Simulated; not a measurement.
# ZnCu2GeS4: lattice vibrations and screening, part 2 of 4

This session takes ZnCu2GeS4 and sets out to relax the cell, relax to small forces and stress and compute the phonons at Γ and, if it has a gap, its response to an electric field.

DFT PBE, scalar-relativistic, plane waves, PAW.

### Step 3. Rough relaxation on the coarse mesh

The input, input.yaml:

```yaml
crystal:
  lattice:
    - [-2.65086287, 2.65086287, 4.81145062]
    - [2.65086287, -2.65086287, 4.81145062]
    - [2.65086287, 2.65086287, -4.81145062]
  atoms:
    - { symbol: Zn, position: [0.75, 0.25, 0.5] }
    - { symbol: Cu, position: [0.5, 0.5, 0.0] }
    - { symbol: Cu, position: [0.25, 0.75, 0.5] }
    - { symbol: Ge, position: [0.0, 0.0, 0.0] }
    - { symbol: S, position: [0.088478, 0.116318, 0.450017] }
    - { symbol: S, position: [0.666301, 0.638461, 0.549983] }
    - { symbol: S, position: [0.883682, 0.333699, 0.97216] }
    - { symbol: S, position: [0.361539, 0.911522, 0.02784] }
basis:
  ecutwfc: 420
kpoints:
  mp_grid: { grid: [6, 6, 6] }
hamiltonian:
  xc: pbe
scf:
  occupations: { method: gaussian, width: 0.1 }
output:
  forces: true
  stress: true
  eigenvalues: true
relax:
  adjacent_minimum: "off"
  f_tol: 0.05
  max_steps: 80
  cell: { stress_tol: 0.5 }
```

Launch:

```console
$ dft run input.yaml --threads 4 --pin off --max-ram 10240MiB --backend cpu --events-out ev --progress --plain --runs-dir out
```

What it wrote:

```text
Warning: RAYON_NUM_THREADS=4 ignored (pool sized by the plan → 4); use --threads N
Engine: dft, x86_64-unknown-linux-gnu
Pseudopotentials: kind: paw
Pseudopotential: Zn, paw, valence charge 12, recommended cutoff 420 eV (normal), Zn.paw
Pseudopotential: Cu, paw, valence charge 19, recommended cutoff 420 eV (normal), Cu.paw
Pseudopotential: Ge, paw, valence charge 14, recommended cutoff 420 eV (normal), Ge.paw
Pseudopotential: S, paw, valence charge 6, recommended cutoff 420 eV (normal), S.paw
Functional definition: PBE
  parameter kappa = 0.804
  parameter beta = 0.06672455060314922
  exchange = pbe_x(kappa = kappa, mu = beta*pi^2/3)
  correlation = pbe_c(beta = beta)
Crystal: 8 atoms, lattice volume = 135.242 Å³
Basis set: ecut = 420 eV, 2625 PW (Γ), exchange–correlation on 90×90×90 points (8 copies of the dense FFT grid, shifted against one another)
Bands: 53, of which v1, the nominal top of the filled ones, is band 44 counted from 1 (43 counted from 0)
Symmetry: 4 space group operations
Space group: I-4 (ITA 82), of the structure as read, at distance tolerance 5.1e-5 Å
k-points: 36 of 216 (time reversal used)
Non-local potential: Zn, projectors of the file, l = 0: 2, l = 1: 2, l = 2: 3, l = 3: 1
Non-local potential: Cu, projectors of the file, l = 0: 3, l = 1: 2, l = 2: 3, l = 3: 1
Non-local potential: Ge, projectors of the file, l = 0: 2, l = 1: 2, l = 2: 3, l = 3: 1
Non-local potential: S, projectors of the file, l = 0: 2, l = 1: 2, l = 2: 2
PAW form: soft (Blöchl's): semilocal exchange-correlation on the pseudo side does not see the compensation charge
PAW one-centre angular grid: Zn, 590 points (default); XC on 64 Gauss nodes
PAW one-centre angular grid: Cu, 590 points (default); XC on 64 Gauss nodes
PAW one-centre angular grid: Ge, 590 points (default); XC on 64 Gauss nodes
PAW one-centre angular grid: S, 110 points (default); XC on 64 Gauss nodes
Initial density: superposition of atomic densities (neutral atoms: chi_scale 0, normalization atom), corrected by the library's trained network
Initial wavefunctions: pseudopotential atomic-orbital guess
Functional: x = pbe(κ = 0.804, μ = 0.2195149727645171), c = pbe(β = 0.06672455060314922)
SCF iter   1: F=—  HF=-24474.105201 eV  |F-HF|=—  |Δ(HF+E_count)|=         —  Δρ=1.73e-3  dr2=3.03e-3  ethr=1.77e-3  ⟨swp⟩=7.6  Hψ=7911  notcnv=0
preconditioner: auto → Resta (q_TF=auto, 2.540 Å⁻¹)  ε∞=5.6  [insulator: Δε(μ)=1.908 eV  Ē_g=12.604 eV  σ=0.100 eV  W_gap=1.00  n_scr=34 (ndim 8)  ℏωp=27.1 eV  f_vac=0.012  D(μ)=0.00/eV (n_scr^D=0)  ε∞_Penn≈5.6]
SCF iter   2: F=—  HF=-24474.102082 eV  |F-HF|=—  |Δ(HF+E_count)|=   3.12e-3  Δρ=1.58e-3  dr2=1.81e-3  ethr=3.45e-6  ⟨swp⟩=2.3  Hψ=3743  notcnv=0
SCF iter   3: F=—  HF=-24474.101750 eV  |F-HF|=—  |Δ(HF+E_count)|=   3.32e-4  Δρ=6.83e-4  dr2=3.74e-4  ethr=2.06e-6  ⟨swp⟩=2.0  Hψ=3338  notcnv=0
SCF iter   4: F=—  HF=-24474.102054 eV  |F-HF|=—  |Δ(HF+E_count)|=   3.05e-4  Δρ=2.57e-4  dr2=5.20e-5  ethr=4.25e-7  ⟨swp⟩=2.0  Hψ=2183  notcnv=0
SCF iter   5: F=—  HF=-24474.102235 eV  |F-HF|=—  |Δ(HF+E_count)|=   1.80e-4  Δρ=8.55e-5  dr2=7.85e-6  ethr=5.91e-8  ⟨swp⟩=2.1  Hψ=2867  notcnv=0
SCF iter   6: F=—  HF=-24474.102237 eV  |F-HF|=—  |Δ(HF+E_count)|=   2.50e-6  Δρ=6.32e-5  dr2=3.91e-6  ethr=8.92e-9  ⟨swp⟩=2.0  Hψ=2754  notcnv=0
SCF iter   7: F=—  HF=-24474.102239 eV  |F-HF|=—  |Δ(HF+E_count)|=   2.22e-6  Δρ=4.53e-5  dr2=1.93e-6  ethr=4.44e-9  ⟨swp⟩=2.0  Hψ=3302  notcnv=0
SCF iter   8: F=—  HF=-24474.102240 eV  |F-HF|=—  |Δ(HF+E_count)|=   2.83e-7  Δρ=9.53e-6  dr2=1.43e-7  ethr=2.20e-9  ⟨swp⟩=2.0  Hψ=2733  notcnv=0
SCF iter   9: F=-24474.102240 eV  HF=-24474.102240 eV  |F-HF|=1.42e-8  |Δ(HF+E_count)|=   1.33e-7  Δρ=5.71e-6  dr2=3.92e-8  ethr=1.14e-10  ⟨swp⟩=8.3  Hψ=7519  notcnv=0
SCF 1 converged in 9 iterations: F = -24474.102240 eV  dr2 = 3.92e-8
relax step   1: F+E_penalty+E_count = -24474.10223966 eV  Δ(F+E_penalty+E_count) = +0.000e0 eV  max|allowed force component| = 3.308e0 eV/Å  Δτ_max = 0.0000 Å  P = +18.174 GPa  Ω = 135.242 Å³  (9 SCF iters, dr2 threshold 1.00e-7 eV, accepted)
Crystal: 8 atoms, lattice volume = 148.760 Å³
Basis set: ecut = 420 eV, 2913 PW (Γ), exchange–correlation on 90×90×90 points (8 copies of the dense FFT grid, shifted against one another)
Initial density: handed on by an earlier stage of this run
Initial wavefunctions: those handed on with the density
iter 1 solved again at ethr=2.08e-4 eV; its pass at ethr=3.10e-3 eV (dr2=1.83e-1 eV) is discarded
SCF iter   1: F=—  HF=-24476.035476 eV  |F-HF|=—  |Δ(HF+E_count)|=         —  Δρ=1.02e-2  dr2=1.82e-1  ethr=2.08e-4  ⟨swp⟩=1.2  Hψ=10268  notcnv=0
preconditioner: auto → Resta (q_TF=auto, 2.500 Å⁻¹)  ε∞=5.5  [insulator: Δε(μ)=0.898 eV  Ē_g=12.112 eV  σ=0.100 eV  W_gap=1.00  n_scr=36 (ndim 8)  ℏωp=25.8 eV  f_vac=0.045  D(μ)=0.00/eV (n_scr^D=0)  ε∞_Penn≈5.5]
SCF iter   2: F=—  HF=-24476.009208 eV  |F-HF|=—  |Δ(HF+E_count)|=   2.63e-2  Δρ=6.43e-3  dr2=4.46e-2  ethr=2.07e-4  ⟨swp⟩=2.0  Hψ=3159  notcnv=0
SCF iter   3: F=—  HF=-24476.011242 eV  |F-HF|=—  |Δ(HF+E_count)|=   2.03e-3  Δρ=6.25e-3  dr2=4.04e-2  ethr=5.07e-5  ⟨swp⟩=2.0  Hψ=3764  notcnv=0  defer=5
SCF iter   4: F=—  HF=-24476.004307 eV  |F-HF|=—  |Δ(HF+E_count)|=   6.93e-3  Δρ=1.89e-3  dr2=3.94e-3  ethr=4.59e-5  ⟨swp⟩=2.0  Hψ=2643  notcnv=0  defer=5
SCF iter   5: F=—  HF=-24476.004306 eV  |F-HF|=—  |Δ(HF+E_count)|=   1.46e-6  Δρ=7.10e-4  dr2=7.79e-4  ethr=4.48e-6  ⟨swp⟩=2.0  Hψ=2713  notcnv=0  defer=5
SCF iter   6: F=—  HF=-24476.004604 eV  |F-HF|=—  |Δ(HF+E_count)|=   2.99e-4  Δρ=3.97e-4  dr2=1.78e-4  ethr=8.85e-7  ⟨swp⟩=2.0  Hψ=2857  notcnv=0  defer=1
SCF iter   7: F=—  HF=-24476.004644 eV  |F-HF|=—  |Δ(HF+E_count)|=   4.00e-5  Δρ=3.10e-4  dr2=1.06e-4  ethr=2.02e-7  ⟨swp⟩=2.0  Hψ=3337  notcnv=0  defer=1
SCF iter   8: F=—  HF=-24476.004657 eV  |F-HF|=—  |Δ(HF+E_count)|=   1.31e-5  Δρ=1.31e-4  dr2=2.07e-5  ethr=1.20e-7  ⟨swp⟩=3.0  Hψ=3345  notcnv=0
SCF iter   9: F=—  HF=-24476.004670 eV  |F-HF|=—  |Δ(HF+E_count)|=   1.25e-5  Δρ=4.06e-5  dr2=2.18e-6  ethr=2.35e-8  ⟨swp⟩=2.0  Hψ=3073  notcnv=0
SCF iter  10: F=-24476.004673 eV  HF=-24476.004673 eV  |F-HF|=3.48e-8  |Δ(HF+E_count)|=   2.68e-6  Δρ=1.74e-5  dr2=3.95e-7  ethr=9.09e-10  ⟨swp⟩=9.3  Hψ=8802  notcnv=0
SCF 2 converged in 10 iterations: F = -24476.004673 eV  dr2 = 3.95e-7
relax step   2: F+E_penalty+E_count = -24476.00467258 eV  Δ(F+E_penalty+E_count) = -1.902e0 eV  max|allowed force component| = 9.862e-1 eV/Å  Δτ_max = 0.1282 Å  P = +3.064 GPa  Ω = 148.760 Å³  energy of the carried Pulay correction = -5.401e-3 eV  (10 SCF iters, dr2 threshold 8.00e-7 eV, accepted)
Crystal: 8 atoms, lattice volume = 152.579 Å³
Basis set: ecut = 420 eV, 2969 PW (Γ), exchange–correlation on 90×90×90 points (8 copies of the dense FFT grid, shifted against one another)
iter 1 solved again at ethr=2.12e-5 eV; its pass at ethr=3.10e-3 eV (dr2=1.86e-2 eV) is discarded
SCF iter   1: F=—  HF=-24476.241700 eV  |F-HF|=—  |Δ(HF+E_count)|=         —  Δρ=4.98e-3  dr2=1.94e-2  ethr=2.12e-5  ⟨swp⟩=2.0  Hψ=10191  notcnv=0
preconditioner: auto → Resta (q_TF=auto, 2.489 Å⁻¹)  ε∞=5.5  [insulator: Δε(μ)=0.568 eV  Ē_g=11.959 eV  σ=0.100 eV  W_gap=1.00  n_scr=36 (ndim 8)  ℏωp=25.5 eV  f_vac=0.042  D(μ)=0.00/eV (n_scr^D=0)  ε∞_Penn≈5.5]
SCF iter   2: F=—  HF=-24476.241255 eV  |F-HF|=—  |Δ(HF+E_count)|=   4.45e-4  Δρ=2.83e-3  dr2=7.92e-3  ethr=2.12e-5  ⟨swp⟩=2.0  Hψ=2844  notcnv=0
SCF iter   3: F=—  HF=-24476.241138 eV  |F-HF|=—  |Δ(HF+E_count)|=   1.17e-4  Δρ=2.92e-3  dr2=7.71e-3  ethr=9.00e-6  ⟨swp⟩=2.0  Hψ=3458  notcnv=0
SCF iter   4: F=—  HF=-24476.240170 eV  |F-HF|=—  |Δ(HF+E_count)|=   9.68e-4  Δρ=5.18e-4  dr2=2.57e-4  ethr=8.76e-6  ⟨swp⟩=2.0  Hψ=2668  notcnv=0
SCF iter   5: F=—  HF=-24476.240254 eV  |F-HF|=—  |Δ(HF+E_count)|=   8.43e-5  Δρ=2.28e-4  dr2=5.84e-5  ethr=2.92e-7  ⟨swp⟩=2.0  Hψ=2868  notcnv=0
SCF iter   6: F=—  HF=-24476.240297 eV  |F-HF|=—  |Δ(HF+E_count)|=   4.23e-5  Δρ=2.78e-4  dr2=8.36e-5  ethr=6.64e-8  ⟨swp⟩=2.0  Hψ=3369  notcnv=0
SCF iter   7: F=—  HF=-24476.240290 eV  |F-HF|=—  |Δ(HF+E_count)|=   6.89e-6  Δρ=5.14e-5  dr2=4.59e-6  ethr=6.64e-8  ⟨swp⟩=2.0  Hψ=3282  notcnv=0
SCF iter   8: F=-24476.240292 eV  HF=-24476.240292 eV  |F-HF|=2.64e-7  |Δ(HF+E_count)|=   2.22e-6  Δρ=1.68e-5  dr2=4.60e-7  ethr=9.09e-10  ⟨swp⟩=7.3  Hψ=9533  notcnv=0
SCF 3 converged in 8 iterations: F = -24476.240292 eV  dr2 = 4.60e-7
relax step   3: F+E_penalty+E_count = -24476.24029221 eV  Δ(F+E_penalty+E_count) = -2.356e-1 eV  max|allowed force component| = 3.466e-1 eV/Å  Δτ_max = 0.0627 Å  P = +0.389 GPa  Ω = 152.579 Å³  energy of the carried Pulay correction = -6.835e-3 eV  (8 SCF iters, dr2 threshold 8.00e-7 eV, accepted)
[... 13 lines left out ...]
relax step   4: F+E_penalty+E_count = -24476.27720971 eV  Δ(F+E_penalty+E_count) = -3.692e-2 eV  max|allowed force component| = 2.602e-2 eV/Å  Δτ_max = 0.0416 Å  P = +0.239 GPa  Ω = 152.299 Å³  energy of the carried Pulay correction = -6.731e-3 eV  (8 SCF iters, dr2 threshold 8.00e-7 eV, accepted)
[... 13 lines left out ...]
relax step   5: F+E_penalty+E_count = -24476.28742927 eV  Δ(F+E_penalty+E_count) = -1.022e-2 eV  max|allowed force component| = 2.673e-2 eV/Å  Δτ_max = 0.0000 Å  P = +0.318 GPa  Ω = 152.299 Å³  stress off target by 5.46e-1 GPa  SCF on the basis re-selected at this cell (its energy is not comparable with the rows above)  (9 SCF iters)
[... 12 lines left out ...]
relax step   6: F+E_penalty+E_count = -24476.28871925 eV  Δ(F+E_penalty+E_count) = -1.290e-3 eV  max|allowed force component| = 1.703e-2 eV/Å  Δτ_max = 0.0037 Å  P = -0.012 GPa  Ω = 153.006 Å³  energy of the carried Pulay correction = -2.150e-4 eV  (6 SCF iters, dr2 threshold 7.46e-7 eV, accepted)
iter 1 solved again at ethr=2.04e-7 eV; its pass at ethr=3.10e-3 eV (dr2=1.80e-4 eV) is discarded
SCF iter   1: F=—  HF=-24476.288072 eV  |F-HF|=—  |Δ(HF+E_count)|=         —  Δρ=1.66e-4  dr2=1.08e-6  ethr=2.04e-7  ⟨swp⟩=3.0  Hψ=12222  notcnv=0
preconditioner: auto → Resta (q_TF=auto, 2.488 Å⁻¹)  ε∞=5.6  [insulator: Δε(μ)=0.478 eV  Ē_g=11.933 eV  σ=0.100 eV  W_gap=1.00  n_scr=36 (ndim 8)  ℏωp=25.5 eV  f_vac=0.039  D(μ)=0.00/eV (n_scr^D=0)  ε∞_Penn≈5.6]
SCF iter   2: F=—  HF=-24476.288721 eV  |F-HF|=—  |Δ(HF+E_count)|=   6.48e-4  Δρ=8.46e-5  dr2=3.94e-7  ethr=1.22e-9  ⟨swp⟩=2.0  Hψ=3257  notcnv=0
SCF iter   3: F=—  HF=-24476.288938 eV  |F-HF|=—  |Δ(HF+E_count)|=   2.17e-4  Δρ=2.47e-5  dr2=6.17e-7  ethr=4.48e-10  ⟨swp⟩=2.0  Hψ=3457  notcnv=0
SCF iter   4: F=—  HF=-24476.288937 eV  |F-HF|=—  |Δ(HF+E_count)|=   5.84e-7  Δρ=8.16e-6  dr2=5.14e-8  ethr=4.48e-10  ⟨swp⟩=2.0  Hψ=3456  notcnv=0
SCF iter   5: F=-24476.288938 eV  HF=-24476.288938 eV  |F-HF|=2.72e-7  |Δ(HF+E_count)|=   4.01e-7  Δρ=3.47e-6  dr2=6.24e-9  ethr=9.09e-12  ⟨swp⟩=3.7  Hψ=6965  notcnv=0
SCF 7 converged in 5 iterations: F = -24476.288938 eV  dr2 = 6.24e-9
relax step   7: F+E_penalty+E_count = -24476.28893789 eV  Δ(F+E_penalty+E_count) = -2.186e-4 eV  max|allowed force component| = 1.694e-2 eV/Å  Δτ_max = 0.0000 Å  P = -0.013 GPa  Ω = 153.006 Å³  stress off target by 7.93e-2 GPa  SCF on the basis re-selected at this cell (its energy is not comparable with the rows above)  (5 SCF iters)
basis re-selected at this cell: Δ(F+E_penalty+E_count) = -2.186e-4 eV, ΔP = -0.001 GPa vs the last step (what re-selecting the basis moved, of the pressure what is left beyond the Pulay correction that the steps carried, after the strain that the cell walked since its last selection, with what the two solves' SCF thresholds leave and, on support functions, any second-order correction that the steps lacked; it is no measure of the basis error at this ecutwfc). This SCF's stress stands 7.93e-2 GPa from its target on what of the cell is left free (relax.cell.stress_tol is 5.00e-1 GPa) and its largest allowed force component is 1.69e-2 eV/Å (relax.f_tol is 5.00e-2 eV/Å): within both
SCF converged after 5 iterations
Free energy (F): -24476.288938 eV
Harris-Foulkes:  -24476.288938 eV  (|F-HF|=2.72e-7)
Internal energy: -24476.288936 eV  (E = F + TS)
E sigma→0 (E₀):  -24476.288937 eV
Entropy (-TS):   -0.000002 eV (-0.000 meV/atom)
Fermi energy:    8.076364 eV
--- Per-component energies (eV) ---
  E_band       = -1158.851792
  E_kinetic    = 1269.011702
  E_local      = -16325.063021  (includes V_loc(G=0)·N_el)
  E_nonlocal   = 1941.640429
  E_hartree    = 7153.367791
  E_xc         = -777.472792
  E_vxc        = -693.825865  (∫ρ·V_xc dr)
  E_paw        = -9588.116043  (= ΣΔE_a)
  E_vpaw       = -1657.351560  (= ΣTr[D̂ρ^β])
  E_aug_tail   = 0.000457  (compensation charges beyond the density's cutoff)
  E_ewald      = -8149.657458
  E_smearing   = -0.000002  (= −TS)
  E_closure    = -0.000000  (closes the sum)
  Σ components = -24476.288938   (vs F -24476.288938, Δ=0.00e0)
--- Forces (eV/Å), atoms counted from 1 ---
  atom   1  Zn     0.00000000     0.00000000    -0.00000000
  atom   2  Cu    -0.00000000    -0.00000000     0.00000000
  atom   3  Cu     0.00000000     0.00000000     0.00000000
  atom   4  Ge    -0.00000000     0.00000000     0.00000000
  atom   5  S     -0.00174389     0.01694082    -0.00121166
  atom   6  S      0.00174389    -0.01694082    -0.00121166
  atom   7  S      0.01694082     0.00174389     0.00121166
  atom   8  S     -0.01694082    -0.00174389     0.00121166
  max |Σ_I F_I| component: 1.35e-16 eV/Å
--- Stress (GPa, compression-positive) ---
        0.020132       0.000000      -0.000000
       -0.000000       0.020132       0.000000
       -0.000000       0.000000      -0.079330
  P = ⅓ Tr σ = -0.0130 GPa (-0.130 kbar)
--- Band table (eV; the first three rows and the last of 36) ---
  k-point 0: bands = ["-103.8508", "-103.8296", "-61.2887", "-61.2593", "-61.2593", "-61.2217", "-61.1953", "-61.1953", "-17.7470", "-17.7450", "-17.7450", "-17.7099", "-17.7075", "-7.0159", "-5.2578", "-5.2523", "-5.2523", "-1.1044", "0.7078", "0.7900", "0.7900", "0.7930", "0.8613", "2.2231", "2.7390", "2.8396", "3.0108", "3.0108", "3.2795", "4.1606", "4.1606", "4.5543", "4.6224", "4.6224", "5.7391", "5.7713", "5.9710", "6.2081", "6.2628", "6.2628", "6.4129", "7.7526", "7.7526", "7.8373", "8.3148", "9.8701", "10.6759", "11.6157", "11.6157", "12.5050", "12.5717", "12.9815", "12.9815"]
  k-point 1: bands = ["-103.8508", "-103.8296", "-61.2887", "-61.2593", "-61.2593", "-61.2217", "-61.1953", "-61.1953", "-17.7470", "-17.7450", "-17.7450", "-17.7099", "-17.7075", "-6.8768", "-5.3933", "-5.3333", "-5.2607", "-0.9920", "0.7178", "0.7594", "0.7789", "0.8194", "0.8724", "1.9830", "2.4370", "2.8012", "2.9700", "3.3597", "3.6851", "4.0329", "4.1591", "4.3797", "4.6536", "4.7088", "5.7994", "5.8597", "6.0255", "6.0831", "6.1743", "6.4276", "6.5759", "6.9591", "7.5338", "7.6893", "9.0156", "10.4695", "11.1051", "11.4927", "11.6127", "12.4079", "12.8718", "13.0271", "13.4014"]
  k-point 2: bands = ["-103.8508", "-103.8296", "-61.2887", "-61.2593", "-61.2593", "-61.2217", "-61.1953", "-61.1953", "-17.7471", "-17.7451", "-17.7451", "-17.7098", "-17.7074", "-6.5451", "-5.6097", "-5.4855", "-5.3427", "-0.8970", "0.6956", "0.7734", "0.7876", "0.8582", "0.8792", "1.5238", "2.1496", "2.6537", "2.9412", "3.7294", "3.9952", "4.0787", "4.1818", "4.4630", "4.6619", "4.8366", "5.8918", "5.9427", "6.0045", "6.0983", "6.4198", "6.5407", "6.6467", "6.9178", "7.2440", "7.5341", "9.0536", "10.7900", "11.0248", "11.6927", "11.9191", "12.6472", "13.0263", "13.3557", "13.6361"]
  k-point 35: bands = ["-103.8508", "-103.8296", "-61.2887", "-61.2593", "-61.2593", "-61.2217", "-61.1953", "-61.1953", "-17.7470", "-17.7450", "-17.7450", "-17.7099", "-17.7075", "-6.6181", "-5.8982", "-5.2655", "-5.2655", "-0.9220", "0.6945", "0.7407", "0.7407", "0.8352", "1.0226", "1.8573", "3.0559", "3.2682", "3.3210", "3.3210", "3.3713", "4.1930", "4.1930", "4.5065", "4.6637", "4.6637", "5.5140", "5.8919", "5.9504", "6.0533", "6.6011", "6.6793", "6.6793", "6.8691", "6.9885", "6.9885", "9.2790", "10.0189", "10.0189", "10.2962", "10.9811", "11.5570", "12.0087", "12.3348", "14.2853"]
--- Relaxed structure (5 steps of the walk, 5 accepted, 2 SCFs on fresh bases) ---
  F+E_penalty+E_count = -24476.28893789 eV   max|allowed force component| = 1.694e-2 eV/Å   (the final SCF, on the basis selected at the relaxed cell)
  cell:  # Å, volume = 153.0058 Å³
    - [-2.678299718536043, 2.678299718536043, 5.332484672343675]
    - [2.678299718536043, -2.678299718536043, 5.332484672343675]
    - [2.678299718536043, 2.678299718536043, -5.332484672343675]
  atoms:
    - { symbol: Zn, position: [0.75, 0.25000000000000006, 0.5] }
    - { symbol: Cu, position: [0.5000000000000001, 0.5000000000000001, -4.883468597494235e-18] }
    - { symbol: Cu, position: [0.25000000000000006, 0.75, 0.5] }
    - { symbol: Ge, position: [-1.690034240367864e-20, -1.6900342403687224e-20, -1.6061461424614836e-33] }
    - { symbol: S, position: [0.12846626790610433, 0.11997734809719181, 0.4948969024827631] }
    - { symbol: S, position: [0.6250804456144289, 0.6335693654233413, 0.5051030975172371] }
    - { symbol: S, position: [0.8800226519028084, 0.3749195543855713, 1.0084889198089129] }
    - { symbol: S, position: [0.36643063457665875, 0.8715337320938958, -0.008488919808912504] }
```

Wall time 1.8 min (4 threads of AMD EPYC (Zen 3), shared host); peak memory 0.71 GiB.

The steps of the relaxation:

```
step  E - E(step 1) (eV/cell)  largest force component (eV/Å)  pressure (GPa)  volume (Å³)
   1                   0.0000                          3.3084           18.17       135.24
   2                  -1.9024                          0.9862            3.06       148.76
   3                  -2.1381                          0.3466            0.39       152.58
   4                  -2.1750                          0.0260            0.24       152.30
   5                  -2.1852                          0.0267            0.32       152.30
   6                  -2.1865                          0.0170           -0.01       153.01
   7                  -2.1867                          0.0169           -0.01       153.01
```

Step 1 is the start. Steps 5, 7 each repeat the geometry before them on a plane-wave basis chosen anew, so the energy can jump there without any move.

Lengths and angles in the start's conventional setting:

|  | before | after | change |
| --- | --- | --- | --- |
| a (Å) | 5.302 | 5.357 | +1.0 % |
| b (Å) | 5.302 | 5.357 | +1.0 % |
| c (Å) | 9.623 | 10.665 | +10.8 % |
| volume (Å³/atom) | 16.91 | 19.13 | +13.1 % |
| shortest distance (Å) | 2.061 | 2.290 | +11.1 % |
| space group (0.01 Å) | I-4 | I-4 | same |

Forces and stress were held to the start's 4 operations: a distortion of lower symmetry was not tested.

(Continued in part 3 of 4.)
